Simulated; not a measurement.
Relaxed sheet of WSO (a trial structure of the 1H type):

```
W O S
1.0
     2.98855    0.00000    0.00000
    -1.49427    2.58816    0.00000
     0.00000    0.00000   32.00000
W O S
1 1 1
Direct
  0.00000 0.00000 0.50487
  0.33333 0.66667 0.54142
  0.33333 0.66667 0.45371
```

Computed with DFT PBE+D3(BJ), scalar-relativistic, plane waves, PAW. Settings: cutoff 420 eV, Γ-centred mesh 12×12×1 on the computed 3-atom cell, Gaussian smearing of 0.02 eV; no spin polarisation. No periodic images along c.

Atoms relax at each strain; stress is positive in compression. Unstrained: gap 1.67 eV, thickness 2.807 Å.

Q: Which strain in the plane gives ΔE (meV/cell) = 50.5, σxx (N/m) = 5.46, σyy (N/m) = 5.46?

A: Biaxial strain of -2 %. Stress that grows in proportion gives ΔE = ½σεA, with A = 7.73 Å² unstrained and both stresses added, so ε is about -1.9 %; positive stress means squeezing. The gap is then 1.97 eV.

Spin-orbit coupling is left out, which matters for the bands of heavy elements. Gaps are read on the k points sampled, so a band crossing between them can be missed.

Wall time of the runs with 3 atoms in the input, where recorded: PBE+D3(BJ) cell relaxation, 21 s; PBE+D3(BJ) relaxation (5 runs), 32 to 51 s each. They ran on one thread (processor not recorded). This isn't a like-for-like benchmark. The program was a development build.
